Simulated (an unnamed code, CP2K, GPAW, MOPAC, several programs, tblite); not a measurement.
## Cs2AgInBr6 (elpasolite) from semi-empirical methods to plane-wave DFT

Cs2AgInBr6 (elpasolite), relaxed with r2SCAN in the unnamed code, was computed with several methods. The symmetry is Fm-3m (No. 225, cubic); conventional cell a = 11.067 Å, 33.89 Å³ an atom. Cs has 12 Br at 3.91 Å; Ag has 6 Br at 2.83 Å; In has 6 Br at 2.70 Å; Br has 1 In at 2.70 Å and 1 Ag at 2.83 Å and 4 Cs at 3.91 Å. Note: simulated data, non-magnetic, for a generated structure that need not be the stable one.

```cif
data_structure
_symmetry_space_group_name_H-M 'Fm-3m'
_symmetry_Int_Tables_number 225
_cell_length_a 11.0673
_cell_length_b 11.0673
_cell_length_c 11.0673
_cell_angle_alpha 90.000
_cell_angle_beta 90.000
_cell_angle_gamma 90.000
_cell_volume 1355.56
loop_
_atom_site_label
_atom_site_type_symbol
_atom_site_symmetry_multiplicity
_atom_site_Wyckoff_symbol
_atom_site_fract_x
_atom_site_fract_y
_atom_site_fract_z
_atom_site_occupancy
Cs1 Cs 8 c 0.25000 0.75000 0.75000 1
Ag1 Ag 4 a 0.00000 0.00000 0.00000 1
In1 In 4 b 0.50000 0.00000 0.00000 1
Br1 Br 24 e 0.74402 0.00000 0.00000 1
```

Gaps and times are for a single point on this cell; volume and bulk modulus come from each method's own relaxation or energy curve at fixed shape, which is too stiff where a cell has free coordinates or axes. Times are rough, from shared hosts (Arm Neoverse V1), and each method has its own mesh and cell size. A dagger marks a closed or tiny gap in a crystal that DFT finds insulating: a failure of the method or a wrong SCF state. A double dagger marks a value from a curve with shape and coordinates held. GFN1-xTB (tblite): levels, charges or heat of formation failed a check of plausibility, so no values are given. PM6 (MOPAC), PM7 (MOPAC), GFN1-xTB (tblite), GFN2-xTB (tblite) treat a cluster of cells at its zone centre, which samples few k points: where these miss a band edge, the gap comes out too large for that reason alone. Gaps from k meshes are read at a limited set of points (mesh, symmetry points, PBE's band edges), so each method's own least gap may be somewhat smaller. xTB and the PM methods were fitted mostly to molecules, and can miss a solid's gap by electronvolts. Minimal bases can be far off for gaps. GLLB-SC's gap includes the derivative discontinuity. d marks a direct gap, i an indirect one (no mark: not told apart), a dash a value that wasn't computed or didn't pass its checks.

```json
{"method": "GFN2-xTB (tblite)", "kind": "tight binding", "gap (eV)": "0.09†", "own volume (Å³/atom)": "32.14‡", "bulk modulus (GPa)": "20‡", "atoms computed": "40", "processor time": "–"}
{"method": "PM7 (MOPAC)", "kind": "semi-empirical", "gap (eV)": "7.33", "own volume (Å³/atom)": "31.57‡", "bulk modulus (GPa)": "70‡", "atoms computed": "40", "processor time": "–"}
{"method": "GFN1-xTB (tblite)", "kind": "tight binding", "gap (eV)": "–", "own volume (Å³/atom)": "–", "bulk modulus (GPa)": "–", "atoms computed": "40", "processor time": "–"}
{"method": "light PBE (260 eV and a coarse mesh)", "kind": "light plane-wave", "gap (eV)": "0.26 d", "own volume (Å³/atom)": "–", "bulk modulus (GPa)": "–", "atoms computed": "10", "processor time": "4.7 s"}
{"method": "PM6 (MOPAC)", "kind": "semi-empirical", "gap (eV)": "0.11†", "own volume (Å³/atom)": "–", "bulk modulus (GPa)": "–", "atoms computed": "40", "processor time": "–"}
{"method": "PBE", "kind": "semilocal", "gap (eV)": "0.24 d", "own volume (Å³/atom)": "35.16", "bulk modulus (GPa)": "24‡", "atoms computed": "10", "processor time": "18 s"}
{"method": "PBE/SZV (CP2K)", "kind": "small basis", "gap (eV)": "0.00†", "own volume (Å³/atom)": "–", "bulk modulus (GPa)": "–", "atoms computed": "10", "processor time": "–"}
{"method": "r2SCAN", "kind": "semilocal", "gap (eV)": "0.76 d", "own volume (Å³/atom)": "33.89", "bulk modulus (GPa)": "30‡", "atoms computed": "10", "processor time": "36 s"}
{"method": "PBE/DZVP (CP2K)", "kind": "small basis", "gap (eV)": "0.27 d", "own volume (Å³/atom)": "35.58‡", "bulk modulus (GPa)": "24‡", "atoms computed": "10", "processor time": "–"}
{"method": "GLLB-SC (GPAW)", "kind": "model potential", "gap (eV)": "1.18", "own volume (Å³/atom)": "–", "bulk modulus (GPa)": "–", "atoms computed": "10", "processor time": "–"}
```

Against r2SCAN (0.76 eV) and with closed or daggered gaps left aside, the nearest gap at the points sampled is that of GLLB-SC (GPAW) (+0.42 eV) and the farthest that of PM7 (MOPAC) (+6.57 eV). r2SCAN is only a yardstick of convenience: semilocal gaps usually lie below measured ones, which GLLB-SC and hybrids aim to mend.

Volumes against r2SCAN's: PBE +3.8 %.

Spin-orbit coupling is left out, which matters wherever the heavy atoms make up the band edges.
